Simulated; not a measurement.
Theory: DFT PBE, scalar-relativistic, plane waves, PAW. Settings: cutoff 420 eV, Γ-centred meshes spaced at most about 0.3 Å⁻¹ (2π included), Gaussian smearing. No spin polarisation.

Temperature and zero-point effects are left out.

Compare these two cells of BaAgF₃, each relaxed at this level.

1.

Space group Cmcm (No. 63). a = 3.851 Å, b = 11.914 Å, c = 8.038 Å, α = 90.00°, β = 90.00°, γ = 90.00°
```
atom  site  symmetry       x       y       z
  Ba    4c       m2m  0.0000  0.2516  0.2500
  Ag    4a     2/m..  0.0000  0.0000  0.0000
   F    4c       m2m  0.5000  0.4069  0.2500
   F    8f       m..  0.5000  0.1552  0.0598
```

2.

Space group P3m1 (No. 156). a = 4.332 Å, b = 4.332 Å, c = 5.760 Å, α = 90.00°, β = 90.00°, γ = 120.00°
```csv
atom,site,symmetry,x,y,z
Ba,1a,3m.,0.0000,0.0000,0.8060
Ag,1c,3m.,0.6667,0.3333,0.2597
F,1a,3m.,0.0000,0.0000,0.2949
F,1c,3m.,0.6667,0.3333,0.6709
F,1b,3m.,0.3333,0.6667,0.9685
```

Question: Which form is favoured at zero pressure, and by what margin per atom?

Answer: Cell 1 is lower, by 22 meV/atom. Cell 1 has space group Cmcm (No. 63), 18.4 Å³/atom and a gap of 2.11 eV on its mesh; cell 2 has space group P3m1 (No. 156), 18.7 Å³/atom and a gap of 2.24 eV. Counting F atoms around Ag and Ba (those within 1.25 times the shortest such distance or 1.15 times the sum of covalent radii, 1.27 where that leaves under three; a plus sign parts nearer from farther groups), cell 1 has Ba 8, Ag 2+4 and cell 2 has Ba 8, Ag 4. In cell 1, Ba has 8 F at 2.67–2.73 Å and 2 Ag at 3.61 Å; Ag has 2 F at 2.30 Å, 4 F at 2.71 Å and 2 Ba at 3.61 Å; around F on a site of symmetry m2m lie 2 Ag at 2.30 Å, 2 Ba at 2.67 Å and 6 F at 3.23–3.37 Å; 1 more site not described. In cell 2, Ba is surrounded by 8 F at 2.62–2.94 Å and 3 Ag at 3.62 Å; Ag is surrounded by 4 F at 2.37–2.51 Å, 3 F at 3.01 Å, 1 F at 3.39 Å and 3 Ba at 3.62 Å; F on its first site is surrounded by 3 Ag at 2.51 Å, 2 Ba at 2.82–2.94 Å and 6 F at 3.13–3.31 Å; 2 more sites not described. Both come from invented guesses.

Kohn–Sham gaps at this level usually fall short of measured ones. Cells relaxed within their symmetry can be saddle points.
